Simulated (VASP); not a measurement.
# TiO (C2/m) in VASP: relaxation of cell and atoms with PBEsol

Aim: the relaxation of cell and atoms of TiO with PBEsol.

Program: VASP 6.6.1. These are calculated values, not measurements. Logs are shortened: lines on timing, memory, paths and dates and some standing lists are left out, and cuts for length are marked.

## 1. The crystal as given

The structure is monoclinic, space group C2/m (No. 12). The conventional cell has a = 9.340 Å, b = 4.142 Å, c = 5.855 Å, α = 90.00°, β = 107.53°, γ = 90.00°. Ti (site symmetry 2/m) is surrounded by 4 O at 2.03 to 2.23 Å. Ti (site symmetry m) has 5 O at 1.95 to 2.17 Å as nearest neighbours. Ti (site symmetry m) is surrounded by 5 O at 2.07 to 2.11 Å. O (site symmetry m) is surrounded by 5 Ti at 1.95 to 2.23 Å. O (site symmetry m) is surrounded by 5 Ti at 2.03 to 2.17 Å. O (site symmetry 2/m) has 4 Ti at 2.04 to 2.07 Å as nearest neighbours.

The cell was built by a generator and needn't be a form met in nature.

## 2. Relaxation of cell and atoms, PBEsol

INCAR reads:

```
SYSTEM = TiO
PREC = Accurate ; ENCUT = 600
EDIFF = 1E-6 ; ISMEAR = 1
SIGMA = 0.2 ; LREAL = .False.
LASPH = .True. ; NELM = 80
ALGO = Normal ; ISIF = 3
LWAVE = .False. ; LCHARG = .False.
GGA = PS ; IBRION = 2
NSW = 60 ; EDIFFG = -0.005
KPAR = 8
```

KPOINTS reads:

```
regular mesh
0
Gamma
  8 8 8
  0 0 0
```

POSCAR reads:

```
TiO
1.0
    4.6700000000     -2.0710000000      0.0000000000
    4.6700000000      2.0710000000      0.0000000000
   -1.7635559969      0.0000000000      5.5830901162
Ti O
5 5
Direct
    0.0000000000      0.0000000000      0.5000000000
    0.3360000000      0.3360000000      0.1640000000
    0.6640000000      0.6640000000      0.8360000000
    0.3400000000      0.3400000000      0.6666000000
    0.6600000000      0.6600000000      0.3334000000
    0.1810000000      0.1810000000      0.3240000000
    0.8190000000      0.8190000000      0.6760000000
    0.1650000000      0.1650000000      0.8190000000
    0.8350000000      0.8350000000      0.1810000000
    0.5000000000      0.5000000000      0.0000000000
```

Potentials or basis: VASP PAW PBE potentials, release 64 (Ti_sv, O).

The run is started by

```console
$ cat potpaw_PBE.64/Ti_sv/POTCAR potpaw_PBE.64/O/POTCAR > POTCAR
$ mpirun -np 8 vasp_std > vasp.out
```

OUTCAR:

```text
SYSTEM = TiO
   PREC = Accurate
   ENCUT = 600
   EDIFF = 1E-6
   ISMEAR = 1
   LREAL = .False.
   LASPH = .True.
   NELM = 80
   ISIF = 3
   GGA = PS
   IBRION = 2
   NSW = 60
   EDIFFG = -0.005

 ion  position               nearest neighbor table
   1  0.000  0.000  0.500-   8 2.03   9 2.03   6 2.23   7 2.23   5 2.89   5 2.89   4 2.89   4 2.89

   2  0.336  0.336  0.164-   6 1.95  10 2.04   9 2.07   9 2.07   8 2.17   5 2.89
   3  0.664  0.664  0.836-   7 1.95  10 2.04   8 2.07   8 2.07   9 2.17   4 2.89
   4  0.340  0.340  0.667-  10 2.07   7 2.08   7 2.08   8 2.08   6 2.11   3 2.89   1 2.89   1 2.89

   5  0.660  0.660  0.333-  10 2.07   6 2.08   6 2.08   9 2.08   7 2.11   2 2.89   1 2.89   1 2.89

   6  0.181  0.181  0.324-   2 1.95   5 2.08   5 2.08   4 2.11   1 2.23
   7  0.819  0.819  0.676-   3 1.95   4 2.08   4 2.08   5 2.11   1 2.23
   8  0.165  0.165  0.819-   1 2.03   3 2.07   3 2.07   4 2.08   2 2.17
   9  0.835  0.835  0.181-   1 2.03   2 2.07   2 2.07   5 2.08   3 2.17
  10  0.500  0.500  0.000-   2 2.04   3 2.04   4 2.07   5 2.07

  LATTYP: Found a base centered monoclinic cell.
 ALAT       =     9.3400000000
 B/A-ratio  =     0.4434689507
 C/A-ratio  =     0.6268736617
 COS(beta)  =    -0.3012051233

  Lattice vectors:

 A1 = (   4.6700000000,  -2.0710000000,   0.0000000000)
 A2 = (   4.6700000000,   2.0710000000,   0.0000000000)
 A3 = (  -1.7635559969,   0.0000000000,   5.5830901162)

Analysis of symmetry for initial positions (statically):
=====================================================================
 Subroutine PRICEL returns:
 Original cell was already a primitive cell.

 Routine SETGRP: Setting up the symmetry group for a
 base centered monoclinic supercell.

 Subroutine GETGRP returns: Found  4 space group operations
 (whereof  4 operations were pure point group operations)
 out of a pool of  4 trial point group operations.

The static configuration has the point symmetry C_2h.

Analysis of symmetry for dynamics (positions and initial velocities):
=====================================================================
 Subroutine PRICEL returns:
 Original cell was already a primitive cell.

 Routine SETGRP: Setting up the symmetry group for a
 base centered monoclinic supercell.

 Subroutine GETGRP returns: Found  4 space group operations
 (whereof  4 operations were pure point group operations)
 out of a pool of  4 trial point group operations.

The dynamic configuration has the point symmetry C_2h.

 Subroutine INISYM returns: Found  4 space group operations
 (whereof  4 operations are pure point group operations),
 and found     1 'primitive' translations

----------------------------------------------------------------------------------------

                                     Primitive cell

  volume of cell :     107.9945

  direct lattice vectors                    reciprocal lattice vectors
     4.670000000 -2.071000000  0.000000000     0.107066381 -0.241429261  0.033819543
     4.670000000  2.071000000  0.000000000     0.107066381  0.241429261  0.033819543
    -1.763555997  0.000000000  5.583090116     0.000000000  0.000000000  0.179112280

  length of vectors
     5.108614391  5.108614391  5.855000000     0.266261262  0.266261262  0.179112280

  position of ions in fractional coordinates (direct lattice)
     0.000000000  0.000000000  0.500000000
     0.336000000  0.336000000  0.164000000
     0.664000000  0.664000000  0.836000000
     0.340000000  0.340000000  0.666600000
     0.660000000  0.660000000  0.333400000
     0.181000000  0.181000000  0.324000000
     0.819000000  0.819000000  0.676000000
     0.165000000  0.165000000  0.819000000
     0.835000000  0.835000000  0.181000000
     0.500000000  0.500000000  0.000000000

  ion indices of the primitive-cell ions
   primitive index   ion index
                 1           1
                 2           2
                 3           3
                 4           4
                 5           5
                 6           6
                 7           7
                 8           8
                 9           9
                10          10

----------------------------------------------------------------------------------------

 KPOINTS: regular mesh

Automatic generation of k-mesh.
 Grid dimensions read from file:
 generate k-points for:    8    8    8

 Generating k-lattice:

  Cartesian coordinates                     Fractional coordinates (reciprocal lattice)
     0.013383298 -0.030178658  0.004227443     0.125000000  0.000000000  0.000000000
     0.013383298  0.030178658  0.004227443     0.000000000  0.125000000  0.000000000
     0.000000000  0.000000000  0.022389035     0.000000000  0.000000000  0.125000000

  Length of vectors
     0.033282658  0.033282658  0.022389035

  Shift w.r.t. Gamma in fractional coordinates (k-lattice)
     0.000000000  0.000000000  0.000000000

 Subroutine IBZKPT returns following result:
 ===========================================

 Found    150 irreducible k-points:

 Following reciprocal coordinates:
            Coordinates               Weight
  0.000000  0.000000  0.000000      1.000000
  0.125000  0.000000  0.000000      4.000000
  0.250000  0.000000  0.000000      4.000000
  0.375000  0.000000  0.000000      4.000000
  0.500000  0.000000  0.000000      2.000000
  0.125000  0.125000  0.000000      2.000000
[... 16 lines left out ...]
  0.125000  0.000000  0.125000      4.000000
  0.250000  0.000000  0.125000      4.000000
 [... further k-points ...]
   k-points           NKPTS =    150   k-points in BZ     NKDIM =    150   number of bands    NBANDS=     54
   number of dos      NEDOS =    301   number of ions     NIONS =     10
   total plane-waves  NPLWV =  84672
   dimension x,y,z NGX =    42 NGY =   42 NGZ =   48
   dimension x,y,z NGXF=    84 NGYF=   84 NGZF=   96
   ions per type =               5   5
   NGX,Y,Z   is equivalent  to a cutoff of  13.67, 13.67, 13.63 a.u.
   NGXF,Y,Z  is equivalent  to a cutoff of  27.34, 27.34, 27.26 a.u.
 SYSTEM =  TiO
   PREC   = accura    normal or accurate (medium, high low for compatibility)
   ISTART =      0    job   : 0-new  1-cont  2-samecut
   ICHARG =      2    charge: 1-file 2-atom 10-const
   ISPIN  =      1    spin polarized calculation?
   LNONCOLLINEAR =      F non collinear calculations
   LSORBIT =      F    spin-orbit coupling
   LASPH  =      T    aspherical Exc in radial PAW
   ENCUT  =  600.0 eV  44.10 Ry    6.64 a.u.  10.20 10.20 11.69*2*pi/ulx,y,z
   NELM   =     80;   NELMIN=  2; NELMDL= -5     # of ELM steps
   EDIFF  = 0.1E-05   stopping-criterion for ELM
   LREAL  =      F    real-space projection
   EDIFFG = -.5E-02   stopping-criterion for IOM
   NSW    =     60    number of steps for IOM
   IBRION =      2    ionic relax: 0-MD 1-quasi-New 2-CG
   NFREE  =      1    steps in history (QN), initial steepest desc. (CG)
   ISIF   =      3    stress and relaxation
   ISYM   =      2    0-nonsym 1-usesym 2-fastsym
   POTIM  = 0.5000    time-step for ionic-motion
   TEBEG  =    0.0;   TEEND  =   0.0 temperature during run
   PSTRESS=    0.0 pullay stress
   NELECT =      90.0000    total number of electrons
   NUPDOWN=      -1.0000    fix difference up-down
   EMIN   =  10.00;   EMAX   =-10.00  energy-range for DOS
   EFERMI =   0.00;   METHOD = LEGACY
   ISMEAR =     1;   SIGMA  =   0.20  broadening in eV -4-tet -1-fermi 0-gaus
   EFERMI_NEDOS =   21; number of points for ismear=-14 and -15
   IALGO  =     38    algorithm
   IMIX   =      4    mixing-type and parameters
     AMIX     =   0.40;   BMIX     =  1.00
     AMIX_MAG =   1.60;   BMIX_MAG =  1.00
  volume/ion in A,a.u.               =      10.80        72.88
  Fermi-wavevector in a.u.,A,eV,Ry     =   1.540595  2.911302 32.292513  2.373433
  Thomas-Fermi vector in A             =   2.646660
   LORBIT       =      0    0 simple, 1 ext, 2 COOP (PROOUT), +10 PAW based schemes
   GGA     = PS    functional components
   LHFCALC =     F    Hartree Fock is set to
   AEXX    =    0.0000 exact exchange contribution
   IVDW    =     0    specifies the selected vdW correction
   LEPSILON=     F    determine dielectric tensor
   LRPA    =     F    only Hartree local field effects (RPA)
 conjugate gradient relaxation of ions
 non-spin polarized calculation
 Methfessel and Paxton  Order N= 1 SIGMA  =   0.20
  energy-cutoff  :      600.00
  volume of cell :      107.99
 maximum number of plane-waves:      3633
 NGX is ok and might be reduce to    42
   NGX = 21   NGY = 21   NGZ = 23

--------------------------------------- Ionic step        1  -------------------------------------------

 number of electron      90.0000004 magnetization

 Free energy of the ion-electron system (eV)
  ---------------------------------------------------
  ext. energy  EPLUGINS =         0.00000000
  ---------------------------------------------------
  free energy    TOTEN  =       -93.64472254 eV

  energy without entropy =      -93.64423951  energy(sigma->0) =      -93.64456153

------------------------ aborting loop because EDIFF is reached ----------------------------------------

  FORCE on cell =-STRESS in cart. coord.  units (eV):
  Direction    XX          YY          ZZ          XY          YZ          ZX
  --------------------------------------------------------------------------------------
  -------------------------------------------------------------------------------------
  Total       -3.5734425     -1.8354850     -4.7566347      0.0000000      0.0000000     -1.0286583
  in kB      -53.0146339    -27.2307625    -70.5681564      0.0000000      0.0000000    -15.2608989
  external PRESSURE =     -50.2711843 kB  Pullay stress =       0.0000000 kB
[... 31 lines left out ...]
--------------------------------------- Ionic step        2  -------------------------------------------

 number of electron      89.9999990 magnetization

 E-fermi :  10.0321     XC(G=0): -12.6069

 val. band max:       10.0288448628   @ k =   0.1250   0.0000   0.1250
 cond. band min:      10.0335247449   @ k =   0.5000   0.5000   0.1250
 fundamental gap:      0.0046798821
 Fermi energy:        10.0321231919

 k-point     1 :       0.0000    0.0000    0.0000
  band No.  band energies     occupation
      1     -47.4273      2.00000
      2     -47.3454      2.00000
      3     -47.2416      2.00000
      4     -47.2274      2.00000
      5     -46.7798      2.00000
      6     -24.3093      2.00000
[... 1440 lines left out ...]
  FREE ENERGIE OF THE ION-ELECTRON SYSTEM (eV)
  ---------------------------------------------------
  free  energy   TOTEN  =       -94.0276572510 eV

  energy  without entropy=      -94.0270018588  energy(sigma->0) =      -94.02743879

[... ionic steps 4 to 19 ...]

--------------------------------------- Ionic step       20  -------------------------------------------

 number of electron      90.0000005 magnetization

------------------------ aborting loop because EDIFF is reached ----------------------------------------
[... 83 lines left out ...]
--------------------------------------- Ionic step       22  -------------------------------------------

 number of electron      90.0000005 magnetization

 Free energy of the ion-electron system (eV)
  ---------------------------------------------------
  ext. energy  EPLUGINS =         0.00000000
  ---------------------------------------------------
  free energy    TOTEN  =       -94.19217642 eV

  energy without entropy =      -94.19770671  energy(sigma->0) =      -94.19401985

 E-fermi :   9.8123     XC(G=0): -12.5146

 val. band max:        9.8115009072   @ k =  -0.1250  -0.0000   0.1250
 cond. band min:       9.8158851554   @ k =   0.5000   0.0000   0.2500
 fundamental gap:      0.0043842481
 Fermi energy:         9.8122640313

 k-point     1 :       0.0000    0.0000    0.0000
  band No.  band energies     occupation
      1     -47.6632      2.00000
      2     -47.5871      2.00000
      3     -47.5013      2.00000
      4     -47.5010      2.00000
      5     -47.0250      2.00000
      6     -24.5105      2.00000
[... 1396 lines left out ...]
  FREE ENERGIE OF THE ION-ELECTRON SYSTEM (eV)
  ---------------------------------------------------
  free  energy   TOTEN  =       -94.1921764247 eV

  energy  without entropy=      -94.1977067149  energy(sigma->0) =      -94.19401985

 reached required accuracy - stopping structural energy minimisation
```

Run time: 44 min. Hardware: 8 MPI ranks of AMD EPYC 7R13 (Zen 3), shared host; peak memory 0.88 GiB.

Results:

| Quantity | Value |
| --- | --- |
| Free energy | -94.1922 eV |
| Relaxed volume | 10.45 Å³/atom |
| Relaxed cell | a = 5.047 Å, b = 5.047 Å, c = 5.762 Å, α = 105.79°, β = 105.79°, γ = 48.24° |
| Space group after relaxing (to 0.05 Å) | C2/m (No. 12) |
| Energy gained by relaxing | 54.7 meV/atom |
| Ionic steps | 22 |
| Pressure after relaxing | 0.0 GPa |
| Largest force after relaxing | 0.004 eV/Å |
| Band gap on the k mesh | none (metal or under the smearing width) |

Forces on the atoms (eV/Å):
```
Ti   0.000  0.000  0.000
Ti   0.000  0.000 -0.002
Ti   0.000  0.000  0.002
Ti   0.001  0.000  0.003
Ti  -0.001  0.000 -0.003
O    0.002  0.000 -0.003
O   -0.002  0.000  0.003
O   -0.002  0.000  0.000
O    0.002  0.000  0.000
O    0.000  0.000  0.000
```

The path:
```
step  energy change (eV)  largest force (eV/Å)  pressure (GPa)  volume (Å³)
   1              0.0000                2.0359           -5.03       107.99
   2             -0.3786                0.8454            4.57       102.78
   3             -0.3829                0.7549            3.50       103.25
   4             -0.4976                0.6504           -1.71       105.22
   5             -0.4980                0.6473           -1.97       105.33
   6             -0.5338                0.2067            0.81       104.00
   7             -0.5338                0.2068            0.79       104.02
   8             -0.5437                0.1565           -0.27       104.52
   9             -0.5440                0.1463           -0.49       104.63
  10             -0.5464                0.0498            0.42       104.28
  11             -0.5465                0.0492            0.33       104.33
  12             -0.5472                0.0396           -0.11       104.55
  13             -0.5472                0.0401           -0.09       104.54
  14             -0.5474                0.0154            0.02       104.49
  15             -0.5474                0.0157            0.08       104.48
  16             -0.5474                0.0144            0.06       104.49
  17             -0.5474                0.0145            0.06       104.49
  18             -0.5474                0.0090            0.01       104.53
  19             -0.5474                0.0115           -0.05       104.56
  20             -0.5474                0.0108           -0.06       104.55
  21             -0.5474                0.0098           -0.05       104.54
  22             -0.5475                0.0040            0.00       104.51
```

Final structure:
```
Ti O
1.0
     4.60652   -2.06263    0.00925
     4.60652    2.06263    0.00925
    -1.72885    0.00000    5.49610
Ti O
5 5
Direct
  0.00000 0.00000 0.50000
  0.33533 0.33533 0.17003
  0.66467 0.66467 0.82997
  0.34820 0.34820 0.67575
  0.65180 0.65180 0.32425
  0.16930 0.16930 0.34176
  0.83070 0.83070 0.65824
  0.16956 0.16956 0.83192
  0.83044 0.83044 0.16808
  0.50000 0.50000 0.00000
```

Levels at points of the mesh, in eV from the Fermi level:
| k point | band 42 | band 43 | band 44 | band 45 | band 46 | band 47 | band 48 | band 49 |
| --- | --- | --- | --- | --- | --- | --- | --- | --- |
| (0.00, 0.00, 0.00) | -2.24 | -0.85 | -0.42 | -0.40 | -0.25 | 0.39 | 0.70 | 0.98 |
| (0.50, 0.00, 0.00) | -1.03 | -0.96 | -0.56 | -0.19 | 0.75 | 0.83 | 0.85 | 1.68 |
| (0.50, 0.50, 0.00) | -2.26 | -2.20 | -1.29 | -0.10 | 0.32 | 0.48 | 0.67 | 0.95 |
| (0.00, 0.00, 0.50) | -1.46 | -0.63 | -0.49 | -0.36 | -0.12 | 0.40 | 0.65 | 0.81 |
| (0.50, 0.00, 0.50) | -1.14 | -0.67 | -0.52 | 0.52 | 0.81 | 1.17 | 1.19 | 1.29 |
| (0.50, 0.50, 0.50) | -1.68 | -1.58 | -1.19 | -0.85 | -0.37 | -0.15 | 0.85 | 0.92 |

Caveat: the PAW data sets were made with another functional, which shifts forces and pressure a little; semilocal functionals often make such compounds metallic where correlation or magnetic order opens a gap, which also shifts bond lengths.
